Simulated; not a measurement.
Put Ta4Ge in R-3m (No. 166): Ta on 6c and 6c; Ge on 3a. This trial cell of Ta4Ge was written down by chemical analogy.

Computed with an electronic-structure code, DFT PBE, scalar-relativistic, plane waves, PAW. Cutoff 420 eV, Γ-centred mesh, Gaussian smearing, no spin polarisation.

The zero of energy is the elements' standard structures at the same level; no fitted shifts are applied.

Task: Give the relaxed lattice parameters and positions.

Result:

Space group R-3m:H (No. 166). a = 4.677 Å, b = 4.677 Å, c = 14.066 Å, α = 90.00°, β = 90.00°, γ = 120.00°
```tsv
atom	site	symmetry	x	y	z
Ta	6c	3m	0.6667	0.3333	0.7356
Ta	6c	3m	0.0000	0.0000	0.7989
Ge	3a	-3m	0.0000	0.0000	0.0000
```

Around Ta on its first site lie 5 Ta at 2.75–2.84 Å, 3 Ge at 2.87 Å and 6 Ta at 3.28–3.32 Å; Ta on its second site has 1 Ge at 2.83 Å, 7 Ta at 2.83–2.87 Å, 3 Ta at 3.28 Å and 3 Ge at 3.28 Å; Ge has 8 Ta at 2.83–2.87 Å and 6 Ta at 3.28 Å. Another local minimum with the same sites may exist.

Task: Where does its energy lie, and is it a metal?

Result: The energy over the elements is +0.02 eV/atom. The gap on the 12×12×12 mesh of the 5-atom cell is 0 eV (a metal). The formation energy is too near zero to say whether this cell lies below the elements.

The last run used Gaussian smearing of 0.10 eV. The k mesh leaves some 4 meV/atom of noise in the energy of each metallic cell. These runs have no spin–orbit coupling, which can matter for Ta. A structure relaxed within its symmetry needn't be a true minimum. Another cell of the same search, in I4/mmm, lies 176 meV/atom lower, so this cell isn't the stable form at this level.

Run times: 3 of the runs behind this (PBE cell relaxation; inputs of 5 atoms) took 40 s to 6.8 min of wall time each, on one thread of AMD EPYC 7R43 (Zen 3). Launch command: `dft run input.yaml --threads 1 --pin off --max-ram 2560MiB --backend cpu --events-out ev --progress --plain --runs-dir out`. The hosts were shared, and the program was a development build.
